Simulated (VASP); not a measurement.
# CsI (R-3m) in VASP: a series of runs

The runs below take CsI through single point, with HSE06, PBE.

Everything below comes from runs of VASP 6.6.1. Logs are shortened: lines on timing, memory, paths and dates and some standing lists are left out, and cuts for length are marked.

## Step 1: The cell of the first run

Symmetry: R-3m, No. 166, trigonal system. Conventional cell: a = 5.488 Å, b = 5.488 Å, c = 13.509 Å, α = 90.00°, β = 90.00°, γ = 120.00°. Cs (site symmetry -3m) is surrounded by 6 I at 3.89 Å. Around I (site symmetry -3m) lie 6 Cs at 3.89 Å.

The cell was built by a generator and needn't be a form met in nature.

## Step 2: Single point, HSE06 (epitaxial_111 strain -0.3%)

POSCAR

```
CsI
1.0
    0.0128475959      3.8932108931      3.8932108931
    3.8932108931      0.0128475959      3.8932108931
    3.8932108931      3.8932108931      0.0128475959
Cs I
1 1
Direct
    0.0000000000      0.0000000000      0.0000000000
    0.5000000000      0.5000000000      0.5000000000
```

INCAR.step1

```
PREC = Accurate ; ENCUT = 520
EDIFF = 1E-5 ; ISMEAR = 0
SIGMA = 0.01 ; LREAL = False
LASPH = True ; NELM = 100
ALGO = Normal ; ISIF = 2
LWAVE = True ; LCHARG = False
NBANDS = 15 ; GGA = PE
```

INCAR.step2

```
PREC = Accurate ; ENCUT = 520
EDIFF = 1E-6 ; ISMEAR = 0
SIGMA = 0.01 ; LREAL = False
LASPH = True ; NELM = 100
ALGO = Normal ; ISIF = 2
LWAVE = False ; LCHARG = False
GGA = PE ; LHFCALC = True
HFSCREEN = 0.2079 ; PRECFOCK = Normal
NBANDS = 15 ; ISTART = 1
```

KPOINTS

```
Automatic mesh
0
Gamma
  4 4 4
```

Potentials or basis: VASP PAW PBE potentials, release 64 (Cs_sv, I).

The run is started by

```console
> cat potpaw_PBE.64/Cs_sv/POTCAR potpaw_PBE.64/I/POTCAR > POTCAR
> cp INCAR.step1 INCAR
> mpirun -np 1 vasp_std > vasp.out
> cp INCAR.step2 INCAR
> mpirun -np 1 vasp_std > vasp.out
```

OUTCAR:

```text
PREC = Accurate
   ENCUT = 520
   EDIFF = 1E-6
   ISMEAR = 0
   LREAL = False
   LASPH = True
   NELM = 100
   ISIF = 2
   GGA = PE
   LHFCALC = True
   HFSCREEN = 0.2079
   PRECFOCK = Normal
   ISTART = 1

 ion  position               nearest neighbor table
   1  0.000  0.000  0.000-
   2  0.500  0.500  0.500-

  LATTYP: Found a trigonal (rhomboedric) cell.
 ALAT       =     5.5058466358
 COS(alpha) =     0.5032972595

  Lattice vectors:

 A1 = (   0.0128475959,   3.8932108931,   3.8932108931)
 A2 = (   3.8932108931,   0.0128475959,   3.8932108931)
 A3 = (   3.8932108931,   3.8932108931,   0.0128475959)

Analysis of symmetry for initial positions (statically):
=====================================================================
 Subroutine PRICEL returns:
 Original cell was already a primitive cell.

 Routine SETGRP: Setting up the symmetry group for a
 trigonal (rhombohedral) supercell.

 Subroutine GETGRP returns: Found 12 space group operations
 (whereof 12 operations were pure point group operations)
 out of a pool of 12 trial point group operations.

The static configuration has the point symmetry D_3d.

Analysis of symmetry for dynamics (positions and initial velocities):
=====================================================================
 Subroutine PRICEL returns:
 Original cell was already a primitive cell.

 Routine SETGRP: Setting up the symmetry group for a
 trigonal (rhombohedral) supercell.

 Subroutine GETGRP returns: Found 12 space group operations
 (whereof 12 operations were pure point group operations)
 out of a pool of 12 trial point group operations.

The dynamic configuration has the point symmetry D_3d.

 Subroutine INISYM returns: Found 12 space group operations
 (whereof 12 operations are pure point group operations),
 and found     1 'primitive' translations

----------------------------------------------------------------------------------------

                                     Primitive cell

  volume of cell :     117.4353

  direct lattice vectors                    reciprocal lattice vectors
     0.012847596  3.893210893  3.893210893    -0.129066173  0.128641656  0.128641656
     3.893210893  0.012847596  3.893210893     0.128641656 -0.129066173  0.128641656
     3.893210893  3.893210893  0.012847596     0.128641656  0.128641656 -0.129066173

  length of vectors
     5.505846636  5.505846636  5.505846636     0.223059248  0.223059248  0.223059248

  position of ions in fractional coordinates (direct lattice)
     0.000000000  0.000000000  0.000000000
     0.500000000  0.500000000  0.500000000

  ion indices of the primitive-cell ions
   primitive index   ion index
                 1           1
                 2           2

----------------------------------------------------------------------------------------

 KPOINTS: Automatic mesh

Automatic generation of k-mesh.
 Grid dimensions read from file:
 generate k-points for:    4    4    4

 Generating k-lattice:

  Cartesian coordinates                     Fractional coordinates (reciprocal lattice)
    -0.032266543  0.032160414  0.032160414     0.250000000  0.000000000 -0.000000000
     0.032160414 -0.032266543  0.032160414     0.000000000  0.250000000 -0.000000000
     0.032160414  0.032160414 -0.032266543     0.000000000  0.000000000  0.250000000

  Length of vectors
     0.055764812  0.055764812  0.055764812

  Shift w.r.t. Gamma in fractional coordinates (k-lattice)
     0.000000000  0.000000000  0.000000000

 Subroutine IBZKPT returns following result:
 ===========================================

 Found     13 irreducible k-points:

 Following reciprocal coordinates:
            Coordinates               Weight
  0.000000  0.000000  0.000000      1.000000
  0.250000 -0.000000 -0.000000      6.000000
  0.500000 -0.000000 -0.000000      3.000000
  0.250000  0.250000 -0.000000      6.000000
  0.500000  0.250000 -0.000000     12.000000
 -0.250000  0.250000  0.000000      6.000000
  0.500000  0.500000 -0.000000      3.000000
  0.250000  0.250000  0.250000      2.000000
  0.500000  0.250000  0.250000      6.000000
 -0.250000  0.250000  0.250000      6.000000
  0.500000  0.500000  0.250000      6.000000
 -0.250000  0.500000  0.250000      6.000000
  0.500000  0.500000  0.500000      1.000000
   k-points           NKPTS =     13   k-points in BZ     NKDIM =     64   number of bands    NBANDS=     15
   number of dos      NEDOS =    301   number of ions     NIONS =      2
   total plane-waves  NPLWV =  74088
   dimension x,y,z NGX =    42 NGY =   42 NGZ =   42
   dimension x,y,z NGXF=    84 NGYF=   84 NGZF=   84
   ions per type =               1   1
   NGX,Y,Z   is equivalent  to a cutoff of  12.68, 12.68, 12.68 a.u.
   NGXF,Y,Z  is equivalent  to a cutoff of  25.36, 25.36, 25.36 a.u.
 SYSTEM =  unknown system
   PREC   = accura    normal or accurate (medium, high low for compatibility)
   ISTART =      1    job   : 0-new  1-cont  2-samecut
   ICHARG =      0    charge: 1-file 2-atom 10-const
   ISPIN  =      1    spin polarized calculation?
   LNONCOLLINEAR =      F non collinear calculations
   LSORBIT =      F    spin-orbit coupling
   LASPH  =      T    aspherical Exc in radial PAW
   ENCUT  =  520.0 eV  38.22 Ry    6.18 a.u.  10.24 10.24 10.24*2*pi/ulx,y,z
   NELM   =    100;   NELMIN=  2; NELMDL=  0     # of ELM steps
   EDIFF  = 0.1E-05   stopping-criterion for ELM
   LREAL  =      F    real-space projection
   EDIFFG = 0.1E-04   stopping-criterion for IOM
   NSW    =      0    number of steps for IOM
   IBRION =     -1    ionic relax: 0-MD 1-quasi-New 2-CG
   NFREE  =      0    steps in history (QN), initial steepest desc. (CG)
   ISIF   =      2    stress and relaxation
   ISYM   =      3    0-nonsym 1-usesym 2-fastsym
   POTIM  = 0.5000    time-step for ionic-motion
   TEBEG  =    0.0;   TEEND  =   0.0 temperature during run
   PSTRESS=    0.0 pullay stress
   NELECT =      16.0000    total number of electrons
   NUPDOWN=      -1.0000    fix difference up-down
   EMIN   =  10.00;   EMAX   =-10.00  energy-range for DOS
   EFERMI =   0.00;   METHOD = LEGACY
   ISMEAR =     0;   SIGMA  =   0.01  broadening in eV -4-tet -1-fermi 0-gaus
   EFERMI_NEDOS =   21; number of points for ismear=-14 and -15
   IALGO  =     38    algorithm
   IMIX   =      1    mixing-type and parameters
     AMIX     =   0.40;   BMIX     =  1.00
     AMIX_MAG =   1.60;   BMIX_MAG =  1.00
  volume/ion in A,a.u.               =      58.72       396.25
  Fermi-wavevector in a.u.,A,eV,Ry     =   0.842394  1.591894  9.655070  0.709628
  Thomas-Fermi vector in A             =   1.957093
   LORBIT       =      0    0 simple, 1 ext, 2 COOP (PROOUT), +10 PAW based schemes
   GGA     = PE    functional components
   LHFCALC =     T    Hartree Fock is set to
   PRECFOCK=normal    Normal, Fast or Accurate (Low or Medium for compatibility)
   ENCUT4O =  -1.0   cutoff for four orbital integrals eV
   NKREDX  =     1    reduce k-point grid by
   NKREDY  =     1    reduce k-point grid by
   NKREDZ  =     1    reduce k-point grid by
   AEXX    =    0.2500 exact exchange contribution
   HFSCREEN=    0.2079 screening length (either q_TF or 0.3 A-1)
   HFSCREENC=   0.2079 screening length for correlation (either q_TF or 0.3 A-1)
   ENCUTFOCK=  -1.0 apply spherical cutoff to Coloumb kernel
   IVDW    =     0    specifies the selected vdW correction
   LEPSILON=     F    determine dielectric tensor
   LRPA    =     F    only Hartree local field effects (RPA)
 non-spin polarized calculation
 Gauss-broadening in eV      SIGMA  =   0.01
  energy-cutoff  :      520.00
  volume of cell :      117.44
 maximum number of plane-waves:      3174
 NGX is ok and might be reduce to    42
  NGX = 32; NGY = 32; NGZ = 32

 number of electron      15.9999998 magnetization

 Free energy of the ion-electron system (eV)
  ---------------------------------------------------
  ext. energy  EPLUGINS =         0.00000000
  ---------------------------------------------------
  free energy    TOTEN  =        -6.36531236 eV

  energy without entropy =       -6.36531236  energy(sigma->0) =       -6.36531236

 E-fermi :  -1.2935     XC(G=0):  -5.7258

 val. band max:       -1.4173254552   @ k =   0.0000   0.0000   0.0000
 cond. band min:       3.4650229004   @ k =   0.0000   0.0000   0.0000
 fundamental gap:      4.8823483556
 Fermi energy:        -1.2934712302

 k-point     1 :       0.0000    0.0000    0.0000
  band No.  band energies     occupation
      1     -22.7679      2.00000
      2     -12.4793      2.00000
      3      -8.5623      2.00000
      4      -8.5618      2.00000
      5      -8.5618      2.00000
      6      -1.4236      2.00000
      7      -1.4173      2.00000
      8      -1.4173      2.00000
      9       3.4650      0.00000
     10       5.2683      0.00000
     11       5.2988      0.00000
     12       5.2988      0.00000
     13       5.9047      0.00000
     14       5.9047      0.00000
     15       8.3764      0.00000

 k-point     2 :       0.2500   -0.0000   -0.0000
  band No.  band energies     occupation
      1     -22.7633      2.00000
      2     -12.5004      2.00000
      3      -8.5618      2.00000
      4      -8.5616      2.00000
      5      -8.5320      2.00000
      6      -1.8682      2.00000
      7      -1.6075      2.00000
      8      -1.6007      2.00000
      9       4.5296      0.00000
     10       5.3185      0.00000
     11       5.8756      0.00000
     12       5.9041      0.00000
     13       6.7487      0.00000
     14       6.7512      0.00000
     15       9.6585      0.00000
[... 167 lines left out ...]
      3      -8.6880      2.00000
      4      -8.6855      2.00000
      5      -8.5347      2.00000
      6      -1.8660      2.00000
      7      -1.6527      2.00000
      8      -1.6501      2.00000
      9       5.2941      0.00000
     10       5.2955      0.00000
     11       6.4044      0.00000
     12       6.5717      0.00000
     13       8.2316      0.00000
     14       8.5779      0.00000
     15       8.7360      0.00000

 k-point    13 :       0.5000    0.5000    0.5000
  band No.  band energies     occupation
      1     -22.7589      2.00000
      2     -12.5230      2.00000
      3      -8.5606      2.00000
      4      -8.5606      2.00000
      5      -8.4984      2.00000
      6      -2.2336      2.00000
      7      -1.7642      2.00000
      8      -1.7642      2.00000
      9       5.4122      0.00000
     10       5.9924      0.00000
     11       7.1264      0.00000
     12       7.1264      0.00000
     13       7.9096      0.00000
     14       7.9096      0.00000
     15       8.7043      0.00000

------------------------ aborting loop because EDIFF is reached ----------------------------------------

  FORCE on cell =-STRESS in cart. coord.  units (eV):
  Direction    XX          YY          ZZ          XY          YZ          ZX
  --------------------------------------------------------------------------------------
  -------------------------------------------------------------------------------------
  Total        0.1029711      0.1029711      0.1029711     -0.0057466     -0.0057466     -0.0057466
  in kB        1.4048413      1.4048413      1.4048413     -0.0784012     -0.0784012     -0.0784012
  external PRESSURE =       1.4048413 kB  Pullay stress =       0.0000000 kB

 VOLUME and BASIS-vectors are now :
 -----------------------------------------------------------------------------
  energy-cutoff  :      520.00
  volume of cell :      117.44
      direct lattice vectors                 reciprocal lattice vectors
     0.012847596  3.893210893  3.893210893    -0.129066173  0.128641656  0.128641656
     3.893210893  0.012847596  3.893210893     0.128641656 -0.129066173  0.128641656
     3.893210893  3.893210893  0.012847596     0.128641656  0.128641656 -0.129066173

 POSITION                                       TOTAL-FORCE (eV/Angst)
 -----------------------------------------------------------------------------------
      0.00000      0.00000      0.00000         0.000000     -0.000000      0.000000
      3.89963      3.89963      3.89963        -0.000000      0.000000     -0.000000
 -----------------------------------------------------------------------------------
    total drift:                                0.000000     -0.000000      0.000000

  FREE ENERGIE OF THE ION-ELECTRON SYSTEM (eV)
  ---------------------------------------------------
  free  energy   TOTEN  =        -6.3653123644 eV

  energy  without entropy=       -6.3653123644  energy(sigma->0) =       -6.36531236
```

Wall time 14 min (1 thread of AMD EPYC 7R13 (Zen 3), shared host); peak memory 0.36 GiB.

What came out:

```yaml
Free_energy: -6.3653 eV
Pressure: 0.1 GPa
Band_gap_on_the_k_mesh: 4.88 eV, direct
```

Caveat: the PAW data sets were made with another functional, which shifts forces and pressure a little; spin-orbit coupling is left out, which moves the levels of the heavy elements.

[end of part 1 of 2]
